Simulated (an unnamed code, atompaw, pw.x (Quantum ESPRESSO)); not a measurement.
## pw.x on bcc Si: one setting changed

Potential: PAW, atompaw 4.2.0.5, PBE; core [Ne], reference 3s1.75 3p2.25; waves: 3s (bound): rc 2.35 bohr; 3s channel at 2.5 Ry: rc 2.35 bohr; 3p (bound): rc 2.35 bohr; 3p channel at 0.3 Ry: rc 2.35 bohr; local part: ultrasoft scheme with l = 2 at 0 Ry, radius 1.85 bohr; core correction: smooth core density matched at 2.20 bohr; augmentation: sinc compensation charge, radius 1.95 bohr; PAW radius 2.35 bohr; waves and projectors: custom polynom vanderbiltortho.

The reference run (k-mesh 15³, cutoffs 40/400 Ry, Fermi–Dirac 0.01 Ry, mixing_beta 0.4, conv_thr 1e-9, no spin) gives -0.49 GPa at 14.593 Å³/atom, where all-electron LAPW gives 0.35 GPa. This run, with its own iteration cap, changes electron_maxstep to 4, a wrong or extreme entry chosen on purpose.

```
&control
  calculation='scf', prefix='x', pseudo_dir='./', outdir='./tmp', tstress=.true., disk_io='none'
/
&system
  ibrav=0, nat=1, ntyp=1, ecutwfc=40, ecutrho=400, nbnd=9,
  occupations='smearing', smearing='fd', degauss=0.01
/
&electrons
  conv_thr=1e-09, mixing_beta=0.4, electron_maxstep=4
/
ATOMIC_SPECIES
Si 1.0 Si.UPF
CELL_PARAMETERS angstrom
  -1.53943562 1.53943562 1.53943562
  1.53943562 -1.53943562 1.53943562
  1.53943562 1.53943562 -1.53943562
ATOMIC_POSITIONS crystal
Si 0.0000 0.0000 0.0000
K_POINTS automatic
15 15 15 0 0 0
```

```bash
pw.x < Si.scf.in > Si.scf.out
```

Task: How does the run end?

Result: It does not reach self-consistency within its iteration cap.

```
Message from routine setup:
     using ibrav=0 with symmetry is DISCOURAGED, use correct ibrav instead
     lattice parameter (alat)  =       5.0387  a.u.
     unit-cell volume          =      98.4784 (a.u.)^3
     number of electrons       =         4.00
     number of Kohn-Sham states=            9
     kinetic-energy cutoff     =      40.0000  Ry
     charge density cutoff     =     400.0000  Ry
     scf convergence threshold =      1.0E-09
     Exchange-correlation= SLA PW PBX PBC
     number of k points=   120  Fermi-Dirac smearing, width (Ry)=  0.0100
     iteration #  1     ecut=    40.00 Ry     beta= 0.40
     total energy              =     -46.69413404 Ry
     estimated scf accuracy    <       0.00227991 Ry
     iteration #  2     ecut=    40.00 Ry     beta= 0.40
     total energy              =     -46.69414747 Ry
     estimated scf accuracy    <       0.00073926 Ry
     iteration #  3     ecut=    40.00 Ry     beta= 0.40
     total energy              =     -46.69419926 Ry
     estimated scf accuracy    <       0.00000509 Ry
     iteration #  4     ecut=    40.00 Ry     beta= 0.40
     total energy              =     -46.69422178 Ry
     estimated scf accuracy    <       0.00000168 Ry
     convergence NOT achieved after   4 iterations: stopping
     Message from routine punch:
     Nothing written, as per user request (disk_io='none')
```

The run took about 4.6 s on one core of a shared host (Intel(R) Xeon(R) Platinum 8488C, 192 threads, 744 GiB, load 77).

Quantum ESPRESSO was version 7.5.
